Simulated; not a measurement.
# MgIn2S4: Core-level photoemission

Cell: a structure deposited in the COD, ions relaxed with PBE at fixed cell; a hole's nearest image is 7.6 Å away.

Space group Fd-3m:1 (No. 227); a = 10.6870 Å.

```
site  Wyckoff  site symmetry       x       y       z
 Mg1       8b           -43m  0.0000  0.0000  0.5000
 In3      16c           .-3m  0.6250  0.6250  0.1250
  S7      32e            .3m  0.3812  0.3812  0.8812
```

One atom of each set is listed; the run and its k-mesh use a cell of 14 atoms with edges of 7.56, 7.56, 7.56 Å.

Level of theory: DFT, PBE, plane waves and PAW, scalar-relativistic, 420 eV cutoff, Γ-centred 3×3×3 k-points, fixed occupations.

Each value is a total-energy difference between the cell with one core hole and the ground state (ΔSCF), counted from the top of the valence band. The valence electrons get no spin in the cell with the hole, so they can't polarise against the unpaired core electron; that puts absolute values high, by some tenths of an eV and in some cases by about 1 eV. The periodic images are corrected with the calculated ε∞ = 6.16.

(1) Give the Mg 1s, In 3d, S 2p lines of each distinct site.

The program doubts some values: the cell is too small to check the potential alignment. Absolute PBE values can be off by an eV or more, and the 3d and 4f lines of heavy atoms by several eV. Multiplets, satellites and widths aren't calculated.

Answers

(1) 

| line | atom | first shell | E_B (eV) | j = l + ½ / j = l − ½ (eV) |
| --- | --- | --- | --- | --- |
| Mg 1s | 1 | 4 S at 2.43 Å | 1301.1 | – |
| In 3d | 3 | 6 S at 2.61 Å | 442.9 | 439.9 / 447.4 |
| S 2p | 7 | 1 Mg at 2.43 Å, 3 In at 2.61 Å | 160.5 | 160.1 / 161.3 |

For p, d and f shells E_B is the weighted mean of the two lines, whose splitting comes from the free atom's Dirac orbitals.

Cost: the run behind this (14 atoms in its input) took 56 s of wall time on one thread of Arm Neoverse V1. Command: `dft run input.yaml --threads 1 --pin off --max-ram 3072MiB --backend cpu --events-out ev --progress --plain --runs-dir out`. The host was shared with other jobs. The program was a development build.
